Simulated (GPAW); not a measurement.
# GaF (F-43m) in GPAW: convergence with basis set

Aim: find how far basis set must go before the results for GaF settle, at LDA. This setting moves, with any that are tied to it; all else stays.

All numbers are computed with GPAW 26.7.0; they aren't measurements. Logs are shortened: lines on timing, memory, paths and dates and some standing lists are left out, and cuts for length are marked. The log counts tension as positive stress, the text compression.

## 1. Starting point

The structure is cubic, space group F-43m (No. 216). The conventional cell has a = 5.154 Å, b = 5.154 Å, c = 5.154 Å, α = 90.00°, β = 90.00°, γ = 90.00°. Ga (site symmetry -43m) is surrounded by 4 F at 2.23 Å. F (site symmetry -43m) has 4 Ga at 2.23 Å as nearest neighbours.

The cell was built by a generator and needn't be a form met in nature.

## 2. With basis set lcao:sz(dzp)

Input file run.py:

```python
from ase.dft.bandgap import bandgap
from ase.io import read, write
from gpaw import GPAW

atoms = read('POSCAR')

calc = GPAW(mode='lcao',
            h=0.16,
            basis='sz(dzp)',
            xc='LDA',
            kpts={'size': (9, 9, 9), 'gamma': True},
            occupations={'name': 'fermi-dirac', 'width': 0.05},
            convergence={'density': 1e-05, 'energy': 1e-05},
            maxiter=100,
            txt='gpaw.txt')
atoms.calc = calc
energy = atoms.get_potential_energy()
forces = atoms.get_forces()
calc.write('gs.gpw')
write('result.traj', atoms)
print(f'Energy: {energy:.6f} eV')
print('Forces (eV/A):')
print(forces.round(4))
print('Fermi level:', round(calc.get_fermi_level(), 4), 'eV')
print(f'Gap: {bandgap(calc)[0]:.4f} eV, direct: {bandgap(calc, direct=True)[0]:.4f} eV')
```

Input file POSCAR:

```
GaF
1.0
    0.0000000000      2.5769602800      2.5769602800
    2.5769602800      0.0000000000      2.5769602800
    2.5769602800      2.5769602800      0.0000000000
Ga F
1 1
Direct
    0.2500000000      0.2500000000      0.2500000000
    0.0000000000      0.0000000000      0.0000000000
```

Potentials or basis: the program's PAW data sets (release 1.2.1) made for this functional, lcao:sz(dzp).

On the command line:

```console
$ OMP_NUM_THREADS=1 python run.py
```

gpaw.txt:

```text
__  _  _
 | _ |_)|_||  |
 |__||  | ||/\| - 26.7.0

Input parameters:
  mode=LCAO(),
  basis={'default': 'sz(dzp)'},
  convergence={'density': 1e-05, 'energy': 1e-05},
  h=0.16,
  kpts=MonkhorstPack(size=(9, 9, 9), gamma=True),
  maxiter=100,
  occupations=Occupations(name='fermi-dirac', width=0.05),
  xc=XC(name='LDA')

           Ga

       F

Atoms  # Å, Bohr magnetons
|   | symbol |        x |        y |        z |    initial magnetic moments |
|---|--------|----------|----------|----------|-----------------------------|
| 0 |     Ga | 1.288480 | 1.288480 | 1.288480 | ( 0.0000,  0.0000,  0.0000) |
| 1 |      F | 0.000000 | 0.000000 | 0.000000 | ( 0.0000,  0.0000,  0.0000) |

Unit cell  # Å
| periodic |        x |        y |        z |  lengths |    angles |
|----------|----------|----------|----------|----------|-----------|
|      yes | 0.000000 | 2.576960 | 2.576960 | 3.644372 | 60.000000 |
|      yes | 2.576960 | 0.000000 | 2.576960 | 3.644372 | 60.000000 |
|      yes | 2.576960 | 2.576960 | 0.000000 | 3.644372 | 60.000000 |

Number of symmetries: 24
Symmetry operations  # r_c * U_cc + t_c -> r_c
|    | kind |            matrix            |
|----|------|------------------------------|
|  0 |  E   |  1, 0, 0,  0, 1, 0,  0, 0, 1 |
|  1 |  σ   |  1, 0, 0,  0, 0, 1,  0, 1, 0 |
|  2 |  σ   |  1, 0,-1,  0, 1,-1,  0, 0,-1 |
|  3 |  C3  |  1, 0,-1,  0, 0,-1,  0, 1,-1 |
|  4 |  C3  |  1,-1, 0,  0,-1, 1,  0,-1, 0 |
|  5 |  σ   |  1,-1, 0,  0,-1, 0,  0,-1, 1 |
|  6 |  σ   |  0, 1, 0,  1, 0, 0,  0, 0, 1 |
|  7 |  C3  |  0, 1, 0,  0, 0, 1,  1, 0, 0 |
|  8 |  C2  |  0, 1,-1,  1, 0,-1,  0, 0,-1 |
|  9 |  S4  |  0, 1,-1,  0, 0,-1,  1, 0,-1 |
| 10 |  C3  |  0, 0, 1,  1, 0, 0,  0, 1, 0 |
| 11 |  σ   |  0, 0, 1,  0, 1, 0,  1, 0, 0 |
| 12 |  S4  |  0, 0,-1,  1, 0,-1,  0, 1,-1 |
| 13 |  C3  |  0, 0,-1,  0, 1,-1,  1, 0,-1 |
| 14 |  S4  |  0,-1, 1,  1,-1, 0,  0,-1, 0 |
| 15 |  C2  |  0,-1, 1,  0,-1, 0,  1,-1, 0 |
| 16 |  C3  |  0,-1, 0,  1,-1, 0,  0,-1, 1 |
| 17 |  S4  |  0,-1, 0,  0,-1, 1,  1,-1, 0 |
| 18 |  S4  | -1, 1, 0, -1, 0, 1, -1, 0, 0 |
| 19 |  C3  | -1, 1, 0, -1, 0, 0, -1, 0, 1 |
| 20 |  C3  | -1, 0, 1, -1, 1, 0, -1, 0, 0 |
| 21 |  S4  | -1, 0, 1, -1, 0, 0, -1, 1, 0 |
| 22 |  σ   | -1, 0, 0, -1, 1, 0, -1, 0, 1 |
[... 297 lines left out ...]
  Pratt-step length: 0.05
  Maximum mixing coefficient: 0.75
  Old densities: 10
  SVD Regularization: 0.005
  Good broyden scale: 1.0
  Trust region scale: 1.0
  Backstep threshold: 4.0
  History deletion threshold: 6.0
  Fourier metric: weight=20.0, sigma=0.015

occupation numbers:
  Fermi-Dirac:
    width: 0.0500  # eV

FastPoissonSolver using
    Stencil: 12*3+1=37 point O(h^6) finite-difference Laplacian
    FFT axes: [np.int64(0), np.int64(1), np.int64(2)]
    FST axes: []

xc functional:
  name: None
interpolation: tri-quintic # 5. degree polynomial

convergence criteria:
- Maximum integral of absolute [dens]ity change: 1e-05 electrons / valence electron
- Maximum [total energy] change in last 3 cyles: 1e-05 eV / valence electron
- Maximum integral of absolute [eigenst]ate change: 4e-08 eV^2 / valence electron
maximum number of iterations: 100

SCF iterations
|iter     | |      energy | eigst |  dens |
|---------|-|-------------|-------|-------|
|iter:   1| |   -7.840550 |      c|       |
|iter:   2| |   -7.723196 |      c| -1.10 |
|iter:   3| |   -7.371730 |      c| -1.16 |
|iter:   4| |   -7.366721 |      c| -1.92 |
|iter:   5| |   -7.366695 |      c| -2.24 |
|iter:   6| |   -7.366541 |      c| -2.83 |
|iter:   7| |   -7.366541 |      c| -4.27 |
|iter:   8| |   -7.366541c|      c| -5.34c|

Converged in 8 steps
Energy contributions relative to reference atoms: (reference = -55507.014895)

Energy contributions:
  Kinetic:          36.873053
  Coulomb:         -32.995400
  Zero:              0.282455
  External:          0.000000
  Xc:              -11.526648
  Entropy:          -0.000000
  Spinorbit:         0.000000
  ----------------------------
  Free energy:      -7.366541
  Extrapolated:     -7.366541

dipole moment: (-18.733889, -18.733889, -18.733889)  # |e|*Ang

Fermi level: 4.507
Eigenvalues  # (at kpt = [0.000, 0.000, 0.000])
| band index |      eig [eV] | occ [0-2] |
|------------|---------------|-----------|
|          0 |       -19.898 |     2.000 |
|          1 |        -1.889 |     2.000 |
|          2 |        -1.304 |     2.000 |
|          3 |        -1.304 |     2.000 |
|          4 |        -1.297 |     2.000 |
|          5 |        10.275 |     0.000 |
|          6 |        10.275 |     0.000 |
|          7 |        10.275 |     0.000 |

Gap: 1.201 eV
Transition (v -> c):
  (s=0, k=29, n=4, [0.44, 0.44, -0.11]) -> (s=0, k=29, n=5, [0.44, 0.44, -0.11])
No difference between direct/indirect transitions

Forces  # eV/Ang
|        x |       y |       z |
|----------|---------|---------|
|  0.00000 | 0.00000 | 0.00000 |  # Ga   0
| -0.00000 | 0.00000 | 0.00000 |  # F    1

# Writing to gs.gpw (mode='')
```

Wall time 23 s (1 thread of Arm Neoverse V1, shared host); peak memory 0.16 GiB.

Results:

```yaml
Free_energy: -7.3665 eV
Band_gap_on_the_k_mesh: 1.20 eV, direct
```

## 3. With basis set lcao:szp(dzp)

run.py, as its differences from that of step 2:

```diff
@@ -8,3 +8,3 @@
             h=0.16,
-            basis='sz(dzp)',
+            basis='szp(dzp)',
             xc='LDA',
```

POSCAR is that of step 2.

Potentials or basis: the program's PAW data sets (release 1.2.1) made for this functional, lcao:szp(dzp).

On the command line:

```console
$ OMP_NUM_THREADS=1 python run.py
```

Wall time 95 s (1 thread of Arm Neoverse V1, shared host); peak memory 0.17 GiB.

What came out:

| Quantity | Value |
| --- | --- |
| Free energy | -7.6292 eV |
| Band gap on the k mesh | 0.89 eV, direct |

## 4. With basis set lcao:dz(dzp)

run.py, as its differences from that of step 3:

```diff
@@ -8,3 +8,3 @@
             h=0.16,
-            basis='szp(dzp)',
+            basis='dz(dzp)',
             xc='LDA',
```

POSCAR is that of step 3.

Potentials or basis: the program's PAW data sets (release 1.2.1) made for this functional, lcao:dz(dzp).

On the command line:

```console
$ OMP_NUM_THREADS=1 python run.py
```

Wall time 33 s (1 thread of Arm Neoverse V1, shared host); peak memory 0.16 GiB.

What came out:

- Free energy: -7.9597 eV
- Band gap on the k mesh: 1.22 eV, direct

## 5. With basis set lcao:dzp

run.py, as its differences from that of step 4:

```diff
@@ -8,3 +8,3 @@
             h=0.16,
-            basis='dz(dzp)',
+            basis='dzp',
             xc='LDA',
```

POSCAR is that of step 4.

Potentials or basis: the program's PAW data sets (release 1.2.1) made for this functional, lcao:dzp.

On the command line:

```console
$ OMP_NUM_THREADS=1 python run.py
```

Wall time 1.9 min (1 thread of Arm Neoverse V1, shared host); peak memory 0.18 GiB.

Results (log left out):

```yaml
Free_energy: -8.0195 eV
Band_gap_on_the_k_mesh: 1.05 eV, direct
```

## 6. With basis set fd

run.py, as its differences from that of step 5:

```diff
@@ -6,5 +6,4 @@
 
-calc = GPAW(mode='lcao',
+calc = GPAW(mode='fd',
             h=0.16,
-            basis='dzp',
             xc='LDA',
@@ -12,2 +11,3 @@
             occupations={'name': 'fermi-dirac', 'width': 0.05},
+            nbands=13,
             convergence={'density': 1e-05, 'energy': 1e-05},
```

POSCAR is that of step 5.

Potentials or basis: the program's PAW data sets (release 1.2.1) made for this functional, fd.

On the command line:

```console
$ OMP_NUM_THREADS=1 python run.py
```

It took 26 s on 1 thread of Arm Neoverse V1, shared host; peak memory 0.24 GiB.

It converged, with:

- Free energy: -8.5753 eV
- Band gap on the k mesh: 0.98 eV, direct

## 7. With basis set pw

run.py, as its differences from that of step 6:

```diff
@@ -2,3 +2,4 @@
 from ase.io import read, write
-from gpaw import GPAW
+from ase.units import GPa
+from gpaw import GPAW, PW
 
@@ -6,4 +7,3 @@
 
-calc = GPAW(mode='fd',
-            h=0.16,
+calc = GPAW(mode=PW(800),
             xc='LDA',
@@ -18,2 +18,3 @@
 forces = atoms.get_forces()
+stress = atoms.get_stress()
 calc.write('gs.gpw')
@@ -23,2 +24,3 @@
 print(forces.round(4))
+print('Stress (GPa):', (stress / GPa).round(3))
 print('Fermi level:', round(calc.get_fermi_level(), 4), 'eV')
```

POSCAR is that of step 6.

Potentials or basis: the program's PAW data sets (release 1.2.1) made for this functional, pw.

On the command line:

```console
$ OMP_NUM_THREADS=1 python run.py
```

Wall time 15 s (1 thread of Arm Neoverse V1, shared host); peak memory 0.16 GiB.

It converged, with:

- Free energy: -8.3667 eV
- Pressure: 6.7 GPa
- Band gap on the k mesh: 0.98 eV, direct

## 8. Summary

```tsv
basis set	energy less the tightest run, at zero smearing (meV/atom)	gap on the mesh (eV)	SCF cycles	CPU time (s)	peak memory (GiB)
lcao:sz(dzp)	500.10	1.201	8	23	0.16
lcao:szp(dzp)	368.75	0.889	9	95	0.17
lcao:dz(dzp)	203.52	1.219	9	33	0.16
lcao:dzp	173.62	1.046	9	110	0.18
fd	-104.29	0.981	9	26	0.24
pw	0.00	0.975	9	15	0.16
```

Against the tightest run, the gap on the mesh stays within 0.01 eV from fd on. Not settled before the last step: the energy (to 1 meV/atom). The tightest run that finished is the yardstick and may itself not be fully converged.

Caveats: an odd mesh through Γ misses points on the zone boundary, where band edges often lie.
